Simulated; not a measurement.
# Relaxing Cs₃Ge

Computed with an electronic-structure code, DFT PBE, scalar-relativistic, plane waves, PAW. Cutoff 420 eV, Γ-centred k mesh, Gaussian smearing, no spin polarisation in the final step.

This is the end of a relaxation of cell and atoms.

```
CELL_PARAMETERS angstrom
7.53776 0.00000 0.00000
0.00000 7.53776 0.00000
0.00000 0.00000 7.53776
ATOMIC_POSITIONS crystal
Cs 0.00000 0.50000 0.25000
Cs 0.00000 0.50000 0.75000
Cs 0.25000 0.00000 0.50000
Cs 0.75000 0.00000 0.50000
Cs 0.50000 0.75000 0.00000
Cs 0.50000 0.25000 0.00000
Ge 0.00000 0.00000 0.00000
Ge 0.50000 0.50000 0.50000
```

Energies over the elements count from the elements' standard structures at the same level, with no empirical corrections.

Task: What space group does it have?

Result: Pm-3n (No. 223). Conventional cell: a = 7.538 Å. Around Cs lie 2 Cs at 3.77 Å, 4 Ge at 4.21 Å and 8 Cs at 4.62 Å; around Ge lie 12 Cs at 4.21 Å.

Task: How far does it lie from the elements in energy?

Result: 0.23 eV/atom.

Task: Is it a metal?

Result: Yes, bands cross the Fermi level on the 6×6×6 mesh.

The final run used a 6×6×6 mesh on its 8-atom cell and 0.10 eV smearing. For metals, differences of a few meV/atom aren't resolved. The cell came from a trial start, so Cs₃Ge may not exist in this structure.

Cost: 3 runs of about 3.7 core-minutes in all, on Intel Xeon 6975P-C (Granite Rapids) (shared hosts).